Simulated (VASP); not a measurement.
# VASP 6.6.1, LDA single-point calculation, MgZnO2 (ordered alloy on rocksalt lattice)

INCAR

```
IBRION = -1
SIGMA = 0.01
GGA = CA
NELM = 120
NSW = 0
LREAL = .FALSE.
ISMEAR = 0
PREC = Accurate
ISIF = 2
NBANDS = 21
EDIFF = 1E-7
LCHARG = .FALSE.
LASPH = .TRUE.
LWAVE = .FALSE.
ENCUT = 520
```

KPOINTS

```
KPOINTS created by Atomic Simulation Environment
0
Gamma
10 10 10
0 0 0
```

KPOINTS_OPT

```
special points
9
Reciprocal
0.0000000000 0.0000000000 0.0000000000 1
0.5000000000 0.0000000000 0.0000000000 1
0.5000000000 0.1877154347 -0.1877154347 1
0.8122845653 0.5000000000 0.1877154347 1
0.5000000000 0.5000000000 0.5000000000 1
0.3438577173 0.0000000000 -0.3438577173 1
0.6561422827 0.3438577173 0.0000000000 1
0.5000000000 0.5000000000 0.0000000000 1
0.6561422827 0.6561422827 0.1877154347 1
```

POSCAR

```
Mg Zn O
 1.0000000000000000
     1.5003450393742246    0.8662246123435662    4.8749655302334345
    -1.5003450393742246    0.8662246123435662    4.8749655302334345
     0.0000000000000000   -1.7324492247365180    4.8749655302246593
 Mg  Zn  O
   1   1   2
Cartesian
  1.5003450393742246  0.8662246123435662  4.8749655302334345
 -0.0000000000000000 -0.0000000000246928  7.3124482953457628
 -0.0000000000000000 -0.0000000000124577  3.6891902134873131
  0.0000000000000000 -0.0000000000369277 10.9357063772042107
```

VASP ran with the recommended LDA PAW datasets (26 valence electrons in the cell).

Command

```
mpirun -np 1 vasp_std
```

From OUTCAR

```
k-points           NKPTS =    116   k-points in BZ     NKDIM =    116   number of bands    NBANDS=     21

   NELECT =      26.0000    total number of electrons

   dimension x,y,z NGX =    40 NGY =   40 NGZ =   40
   dimension x,y,z NGXF=    80 NGYF=   80 NGZF=   80

  energy-cutoff  :      520.00
  volume of cell :       38.01
      direct lattice vectors                 reciprocal lattice vectors
     1.500345039  0.866224612  4.874965530     0.333256676  0.192405831  0.068376552
    -1.500345039  0.866224612  4.874965530    -0.333256676  0.192405831  0.068376552
     0.000000000 -1.732449225  4.874965530     0.000000000 -0.384811663  0.068376552

 k-points in reciprocal lattice and weights: KPOINTS created by Atomic Simulation Env
   0.00000000  0.00000000  0.00000000       0.001
   0.10000000  0.00000000  0.00000000       0.006
   0.20000000  0.00000000  0.00000000       0.006
   0.30000000 -0.00000000  0.00000000       0.006
   0.40000000 -0.00000000  0.00000000       0.006
   0.50000000 -0.00000000 -0.00000000       0.003
   0.10000000  0.10000000  0.00000000       0.006
   0.20000000  0.10000000  0.00000000       0.012
   ...

 E-fermi :   2.8364

 k-point     1 :       0.0000    0.0000    0.0000
  band No.  band energies     occupation
      1     -14.9990      2.00000
      2     -13.5596      2.00000
      3      -3.6592      2.00000
      4      -2.2196      2.00000
      5      -2.2196      2.00000
      6      -1.5398      2.00000
      7      -1.5398      2.00000
      8      -0.9556      2.00000
      9       2.0240      2.00000
     10       2.0240      2.00000
     11       2.0408      2.00000
     12       2.4120      2.00000
     13       2.4120      2.00000
     14       5.3714      0.00000
     15       9.2076      0.00000
     16      13.9368      0.00000
     17      16.7907      0.00000
     18      16.7907      0.00000
     19      19.0298      0.00000
     20      19.0413      0.00000
     21      19.0413      0.00000

 k-point     2 :       0.1000    0.0000    0.0000
  band No.  band energies     occupation
      1     -14.8944      2.00000
      2     -13.5323      2.00000
      3      -3.5051      2.00000
      4      -2.2493      2.00000
      5      -2.1844      2.00000
      6      -1.5861      2.00000
      7      -1.5627      2.00000
      8      -0.9668      2.00000
      9       1.3727      2.00000
     10       1.6940      2.00000
     11       1.9544      2.00000
     12       2.3573      2.00000
     13       2.3848      2.00000
     14       6.0550      0.00000
     15       9.7247      0.00000
     16      13.7977      0.00000
     17      15.8033      0.00000
     18      16.9382      0.00000
     19      17.6368      0.00000
     20      19.1122      0.00000
     21      19.1729      0.00000

 k-point     3 :       0.2000    0.0000    0.0000
  band No.  band energies     occupation
      1     -14.6037      2.00000
      2     -13.4614      2.00000
      3      -3.1102      2.00000
      4      -2.2865      2.00000
      5      -2.1162      2.00000
      6      -1.7980      2.00000
      7      -1.5867      2.00000
      8      -1.0168      2.00000
      9       0.4450      2.00000
     10       0.7861      2.00000
     11       1.7302      2.00000
     12       2.2547      2.00000
     13       2.2886      2.00000
     14       7.3360      0.00000
     15      10.8742      0.00000
     16      13.3095      0.00000
     17      14.4432      0.00000
     18      15.9600      0.00000
     19      17.2153      0.00000
     20      18.6281      0.00000
     21      19.2830      0.00000

 k-point     4 :       0.3000   -0.0000    0.0000
  band No.  band energies     occupation
      1     -14.1984      2.00000
      2     -13.3833      2.00000
      3      -2.7727      2.00000
      4      -2.3568      2.00000
      5      -2.1098      2.00000
      6      -2.0651      2.00000
      7      -1.5073      2.00000
      8      -1.0506      2.00000
      9      -0.3893      2.00000
     10       0.1595      2.00000
     11       1.3951      2.00000
     12       2.0719      2.00000
     13       2.1741      2.00000
     14       8.5454      0.00000
     15      11.6543      0.00000
     16      12.7031      0.00000
     17      13.9446      0.00000
     18      14.7985      0.00000
     19      16.9263      0.00000
     20      17.3140      0.00000
     21      19.5029      0.00000

 k-point     5 :       0.4000   -0.0000    0.0000
  band No.  band energies     occupation
      1     -13.7918      2.00000
      2     -13.3637      2.00000
      3      -2.9437      2.00000
      4      -2.6069      2.00000
      5      -2.1603      2.00000
      6      -1.8028      2.00000
      7      -1.3495      2.00000
      8      -1.2637      2.00000
      9      -0.7445      2.00000
     10       0.0518      2.00000
     11       1.0836      2.00000
     12       1.7340      2.00000
     13       2.1257      2.00000
     14       9.4247      0.00000
     15      11.1454      0.00000
     16      13.0253      0.00000
     17      13.7425      0.00000
     18      14.3057      0.00000
     19      15.7322      0.00000
     20      17.2353      0.00000
     21      19.5337      0.00000

 k-point     6 :       0.5000   -0.0000   -0.0000
  band No.  band energies     occupation
      1     -13.5416      2.00000
      2     -13.4415      2.00000
      3      -3.1760      2.00000
      4      -2.4823      2.00000
      5      -2.1869      2.00000
      6      -1.9374      2.00000
      7      -1.4524      2.00000
      8      -1.2683      2.00000
      9      -0.4333      2.00000
     10      -0.0436      2.00000
     11       0.9519      2.00000
     12       1.5313      2.00000
     13       2.1095      2.00000
     14       9.8024      0.00000
     15      10.8053      0.00000
     16      13.3181      0.00000
     17      13.4052      0.00000
     18      14.2207      0.00000
     19      15.4308      0.00000
     20      17.1805      0.00000
     21      19.4623      0.00000

 k-point     7 :       0.1000    0.1000    0.0000
  band No.  band energies     occupation
      1     -14.8848      2.00000
      2     -13.5462      2.00000
      3      -3.4796      2.00000
      4      -2.2500      2.00000
      5      -2.1831      2.00000
      6      -1.5883      2.00000
      7      -1.5608      2.00000
      8      -0.9635      2.00000
      9       1.3082      2.00000
     10       1.6807      2.00000
     11       1.8870      2.00000
     12       2.4240      2.00000
     13       2.4241      2.00000
     14       6.0927      0.00000
     15       9.7124      0.00000
     16      13.7876      0.00000
     17      15.7949      0.00000
     18      16.9978      0.00000
     19      17.4842      0.00000
     20      19.1626      0.00000
     21      19.2592      0.00000

 k-point     8 :       0.2000    0.1000    0.0000
  band No.  band energies     occupation
      1     -14.6788      2.00000
      2     -13.5070      2.00000
      3      -3.1874      2.00000
      4      -2.2912      2.00000
      5      -2.1376      2.00000
      6      -1.6572      2.00000
      7      -1.6357      2.00000
      8      -0.9919      2.00000
      9       0.5842      2.00000
     10       1.0829      2.00000
     11       1.7601      2.00000
     12       2.1978      2.00000
     13       2.4471      2.00000
     14       7.0362      0.00000
     15      10.5345      0.00000
     16      13.4942      0.00000
     17      14.7961      0.00000
     18      16.0600      0.00000
     19      17.3790      0.00000
     20      18.6091      0.00000
     21      19.5670      0.00000

 k-point     9 :       0.3000    0.1000   -0.0000
  band No.  band energies     occupation
      1     -14.3265      2.00000
      2     -13.4325      2.00000
      3      -2.8355      2.00000
      4      -2.2356      2.00000
      5      -2.1978      2.00000
      6      -1.9147      2.00000
      7      -1.6391      2.00000
      8      -1.0519      2.00000
      9       0.0335      2.00000
     10       0.2900      2.00000
     11       1.4909      2.00000
     12       1.8385      2.00000
     13       2.3805      2.00000
     14       8.2302      0.00000
     15      11.7016      0.00000
     16      12.9047      0.00000
     17      13.9578      0.00000
     18      14.9244      0.00000
     19      17.2186      0.00000
     20      17.3767      0.00000
     21      19.2529      0.00000

 ...

  Total       -1.5777136     -1.5777136     -1.7429854      0.0000000      0.0000000     -0.0000000
  in kB      -66.4958122    -66.4958122    -73.4615119      0.0000000      0.0000000     -0.0000000
  external PRESSURE =     -68.8177121 kB  Pullay stress =       0.0000000 kB

 POSITION                                       TOTAL-FORCE (eV/Angst)
 -----------------------------------------------------------------------------------
      0.00000      0.00000      0.00000        -0.000000     -0.000000     -0.000000
      0.00000     -0.00000      7.31245         0.000000     -0.000000     -0.000000
      0.00000     -0.00000      3.68919        -0.000000      0.000000     -0.018040
      0.00000     -0.00000     10.93571        -0.000000     -0.000000      0.018040
 -----------------------------------------------------------------------------------
    total drift:                                0.000000      0.000000     -0.000000

  FREE ENERGIE OF THE ION-ELECTRON SYSTEM (eV)
  ---------------------------------------------------
  free  energy   TOTEN  =       -23.8792625011 eV

  energy  without entropy=      -23.8792625011  energy(sigma->0) =      -23.87926250
```

```json
{
  "gap between bands v and c": "2.62 eV",
  "least direct gap": "2.96 eV",
  "pressure": "-6.9 GPa",
  "largest force": "0.02 eV/Å"
}
```

Band v is the last that the valence electrons fill when counted band by band, and c is the next.

The run took about 3.1 min on one core of a shared host (Intel Xeon Platinum 8488C) and held 0.3 GiB at most.
